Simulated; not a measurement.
# What a change of settings does to a run on LuAg

The structure comes from a relaxation in the same program, started in the CsCl type. Whether it is a known phase or the ground state wasn't checked. The listed cell was then made from it by scaling, straining or moving an atom.

First run: DFT, PBE, all-electron LAPW, scalar-relativistic.

Command: `dft run input.yaml --threads 1 --pin off --max-ram 2048MiB --backend cpu --events-out ev --progress --plain --runs-dir out` The run took 85 s on 1 thread of Intel(R) Xeon(R) Processor @ 2.50GHz (Skylake/Cascade Lake), with other jobs on the host, peak memory 0.56 GiB.

```yaml
crystal:
  lattice:
    - [3.6138671719, 0.0, 0.0]
    - [0.0, 3.6138671719, 0.0]
    - [0.0, 0.0, 3.6138671719]
  atoms:
    - { symbol: Ag, position: [0.0, 0.0, 0.0] }
    - { symbol: Lu, position: [0.5, 0.5, 0.5] }
kpoints:
  mp_grid: { grid: [12, 12, 12] }
scf:
  occupations: { method: fermi_dirac, width: 0.08 }
hamiltonian:
  xc: pbe
  pseudopotentials: { kind: all_electron, lapw: { basis_error: 0.00025 } }
output:
  forces: true
  stress: true
  eigenvalues: true
```

Result: converged; pressure -2.65 GPa; no gap on the k mesh; 11 SCF iterations.

Spin–orbit coupling is left out, though it moves levels of the heavy atoms by tenths of an eV or more.

The input is then changed:

```diff
@@ -8,5 +8,5 @@
     - { symbol: Lu, position: [0.5, 0.5, 0.5] }
 kpoints:
-  mp_grid: { grid: [12, 12, 12] }
+  mp_grid: { grid: [12, 12, 12], shift: [0.5, 0.5, 0.5] }
 scf:
   occupations: { method: fermi_dirac, width: 0.08 }
```

What does the second run give?

It converged; energy at zero smearing -1.2 meV/atom from the first run; pressure -2.54 GPa; no gap on the k mesh; 11 SCF iterations.
